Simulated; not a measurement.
All numbers below come from DFT PBE, scalar-relativistic, plane waves, PAW. The screen uses 420 eV, coarse Γ-centred meshes (up to 0.6 Å⁻¹ on the start cell), Gaussian smearing of 0.2 eV, tolerances of 0.08 eV/Å and 0.8 GPa and 16 steps at most, with the symmetry of each start kept. No spin polarisation. Energies are free energies per atom, good to about 0.1 eV/atom between metallic cells, end volumes are rough, and groups of ends are read at 0.1 Å.

Two unrelaxed guesses for Ta2Nb3B:

Cell 1.

```
CELL_PARAMETERS angstrom
3.24493 0.00000 0.00000
0.00000 3.24493 0.00000
0.00000 0.00000 10.27511
ATOMIC_POSITIONS crystal
Ta 0.00000 0.00000 0.33344
Ta 0.00000 0.00000 0.66656
Nb 0.50000 0.50000 0.17872
Nb 0.50000 0.50000 0.50000
Nb 0.50000 0.50000 0.82128
B 0.00000 0.00000 0.00000
```

Cell 2.

```
CELL_PARAMETERS angstrom
3.05000 0.00000 0.00000
-1.52500 2.64138 0.00000
0.00000 0.00000 11.90000
ATOMIC_POSITIONS crystal
Ta 0.66667 0.33333 0.31300
Ta 0.66667 0.33333 0.68700
Nb 0.00000 0.00000 0.87400
Nb 0.00000 0.00000 0.12600
Nb 0.33333 0.66667 0.50000
B 0.33333 0.66667 0.00000
```

**Question.** Does the order of the two change on relaxation?

**Answer.** As given, cell 2 is lower by 0.23 eV/atom. Relaxed, cell 1 is lower by 0.18 eV/atom, so the order turns round. Cell 1 goes from P4/mmm at 18.0 Å³/atom to P4/mmm at 16.1 Å³/atom and gains 0.45 eV/atom. Cell 2 goes from P-6m2 at 16.0 Å³/atom to P-6m2 at 16.9 Å³/atom and gains 0.04 eV/atom. The closest pair in cell 1 goes from Ta–Nb at 2.79 Å to Nb–Nb at 2.47 Å. At the end: counting Nb or Ta atoms around B (for each partner element, those within 1.25 times its shortest distance or 1.15 times the sum of covalent radii, where it is the nearest in units of that sum or under 1.3), cell 1 has B 10 and cell 2 has B 6.

These runs have no spin–orbit coupling, which can matter for Ta.

Of two of the runs behind this (PBE cell relaxation; inputs of 6 atoms), the shorter took 14 s of wall time and the longer 15 s, on one thread of Intel Xeon 6975P-C (Granite Rapids). Launch command: `dft run input.yaml --threads 1 --pin off --max-ram 2560MiB --backend cpu --events-out ev --progress --plain --runs-dir out`. The hosts were shared, so the times are rough. The program was a development build.
